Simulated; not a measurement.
# Structure search for TmGa3Hg3As2N4

All numbers below come from DFT PBE, scalar-relativistic, plane waves, PAW, and for the lanthanide a 4f-in-core norm-conserving potential. Settings: cutoff 690 eV, Γ-centred meshes spaced at most about 0.3 Å⁻¹, and about 0.25 Å⁻¹ or finer for metals (2π included), Gaussian smearing. No spin polarisation.

Energies over the elements count from the elements' standard structures at the same level (N₂ as a molecule), with no fitted energy shifts. The references include crystalline Hg.

Temperature and zero-point effects are left out. Only the structures computed here compete, so a lower one can exist. The k mesh leaves some 4 meV/atom of noise in the energy of each metallic cell. No dispersion correction is applied, so the spacing and binding between layers, chains or molecules are poorly described (Pmm2, P3m1 at 30.1 Å³/atom), and this can change margins and order among such cells. These runs have no spin–orbit coupling, which can matter for Hg. Kohn–Sham gaps at this level usually fall short of measured ones. The missing spin–orbit coupling can work the other way here. The reference form of As is held partly by dispersion forces, which this level lacks.

Invented guesses were relaxed alike, and ends that match in structure were merged. ΔE counts from the first row. Coordination counts As or N atoms around Ga, Hg and Tm (for each partner element, those within 1.25 times its shortest distance or 1.15 times the sum of covalent radii, where it is the nearest in units of that sum or under 1.3; a plus sign parts groups by distance over the sum of covalent radii; the shortest distance is added where it exceeds 1.18 times the sum of covalent radii; a slash parts the counts of unlike sites). The ends were matched against large subsets of the Crystallography Open Database and the Materials Project, so a missing match doesn't prove that a structure is unreported.

```
#                                               reached from  type and space group  atoms  Å³/atom                                coordination  ΔE (meV/atom)  gap on mesh (eV)  in databases
1  Tm/Ga ordered on a cell of Ce4Ga2S5O4 and Hg/vacancy on S            P1 (No. 1)     13     20.5                      Tm 5, Ga 3/4, Hg 1/2/5              0              0.00      no match
2                        a cell proposed by chemical analogy         Pmm2 (No. 25)     13     18.8  Tm 4, Ga 4, Hg 2 from 3.1 Å/2 from 3.7 Å/4              8              0.00      no match
3                    Hg/Tm/Ga ordered on a cell of Sn4Bi2Se7            Cm (No. 8)     13     17.8           Tm 3, Ga 4, Hg 2+1/3/3 from 3.4 Å             25              0.00      no match
4                        a cell proposed by chemical analogy        P3m1 (No. 156)     13     30.1                            Tm 3, Ga 3, Hg 2             29              1.39      no match
5   Hg/Ga ordered on a cell of Nb6ZnS8 and As/N/vacancy on S            P1 (No. 1)     13     19.8                      Tm 3+2, Ga 3/4, Hg 2/3             46              0.00      no match
6                        a cell proposed by chemical analogy        P3m1 (No. 156)     13     17.9                          Tm 6, Ga 4, Hg 1/4             83              0.00      no match
```

The lowest: Space group P1 (No. 1), triclinic, a = 3.363 Å, b = 8.241 Å, c = 9.982 Å, α = 105.6°, β = 91.8°, γ = 90.2°. Around Tm lie 3 N at 2.14–2.25 Å, 2 Ga at 2.98 Å and 2 As at 2.99–3.11 Å; Ga on its first site is surrounded by 3 N at 1.90–1.94 Å and 1 N at 2.14 Å; around Hg on its first site lie 1 Ga at 2.54 Å and 1 As at 2.60 Å; As on its first site has 1 Hg at 2.51 Å, 2 Hg at 2.83–2.90 Å and 1 Tm at 3.11 Å; around N on its first site lie 3 Ga at 1.94–1.98 Å and 1 Hg at 2.28 Å; 8 more sites not described. Its energy over the elements is −0.14 eV/atom. Whether it is stable depends on the other phases of the system, which aren't compared here. An observed structure of this formula, if there is one, may be missing.

```cif
data_structure
_symmetry_space_group_name_H-M 'P1'
_symmetry_Int_Tables_number 1
_cell_length_a 3.3631
_cell_length_b 8.2410
_cell_length_c 9.9822
_cell_angle_alpha 105.610
_cell_angle_beta 91.802
_cell_angle_gamma 90.184
_cell_volume 266.30
loop_
_atom_site_label
_atom_site_type_symbol
_atom_site_symmetry_multiplicity
_atom_site_Wyckoff_symbol
_atom_site_fract_x
_atom_site_fract_y
_atom_site_fract_z
_atom_site_occupancy
Tm1 Tm 1 a 0.29569 0.82459 0.68871 1
Ga1 Ga 1 a 0.28265 0.21088 0.55780 1
Ga2 Ga 1 a 0.77338 0.85541 0.45033 1
Ga3 Ga 1 a 0.77789 0.45782 0.49454 1
Hg1 Hg 1 a 0.61098 0.75306 0.19135 1
Hg2 Hg 1 a 0.27787 0.25455 0.19021 1
Hg3 Hg 1 a 0.80920 0.40538 0.86599 1
As1 As 1 a 0.29669 0.15454 0.92941 1
As2 As 1 a 0.32387 0.68842 0.93740 1
N1 N 1 a 0.79019 0.31802 0.62838 1
N2 N 1 a 0.78462 0.69664 0.57457 1
N3 N 1 a 0.27821 0.97297 0.52953 1
N4 N 1 a 0.26913 0.35128 0.40607 1
```

The second: Space group Pmm2 (No. 25), orthorhombic, a = 3.265 Å, b = 3.298 Å, c = 22.754 Å. Tm has 4 N at 2.15–2.19 Å; Ga on its first site is surrounded by 4 N at 1.94–2.02 Å; Hg on its first site has 2 N at 2.27 Å and 2 As at 2.76 Å; As on its first site is surrounded by 2 Ga at 2.53 Å, 4 As at 3.27–3.30 Å and 2 Hg at 3.68 Å; N on its first site is surrounded by 2 Ga at 1.94 Å and 2 Hg at 2.27 Å; 8 more sites not described. Counting As or N atoms around Ga, Hg and Tm, the first has Tm 5, Ga 3/4, Hg 1/2/5 and the second has Tm 4, Ga 4, Hg 2 from 3.1 Å/2 from 3.7 Å/4. Cells relaxed within their symmetry can be saddle points.

```cif
data_structure
_symmetry_space_group_name_H-M 'Pmm2'
_symmetry_Int_Tables_number 25
_cell_length_a 3.2654
_cell_length_b 3.2978
_cell_length_c 22.7543
_cell_angle_alpha 90.000
_cell_angle_beta 90.000
_cell_angle_gamma 90.000
_cell_volume 245.04
loop_
_atom_site_label
_atom_site_type_symbol
_atom_site_symmetry_multiplicity
_atom_site_Wyckoff_symbol
_atom_site_fract_x
_atom_site_fract_y
_atom_site_fract_z
_atom_site_occupancy
Tm1 Tm 1 b 0.00000 0.50000 0.36474 1
Ga1 Ga 1 c 0.50000 0.00000 0.47703 1
Ga2 Ga 1 c 0.50000 0.00000 0.25325 1
Ga3 Ga 1 b 0.00000 0.50000 0.15413 1
Hg1 Hg 1 b 0.00000 0.50000 0.59210 1
Hg2 Hg 1 c 0.50000 0.00000 0.92466 1
Hg3 Hg 1 b 0.00000 0.50000 0.80617 1
As1 As 1 a 0.00000 0.00000 0.06956 1
As2 As 1 d 0.50000 0.50000 0.68979 1
N1 N 1 a 0.00000 0.00000 0.52340 1
N2 N 1 d 0.50000 0.50000 0.42603 1
N3 N 1 d 0.50000 0.50000 0.20275 1
N4 N 1 a 0.00000 0.00000 0.30140 1
```

Some candidate types were left out of the draw beforehand, so a known form may be missing.

The lanthanide is trivalent by construction, without f bands, f moments or other valences. The reference runs of the other elements, and any phases without the lanthanide, used 420 eV, which shifts energies against them by under 10 meV/atom. The lanthanide's reference is the lowest of its hcp, dhcp and fcc cells.
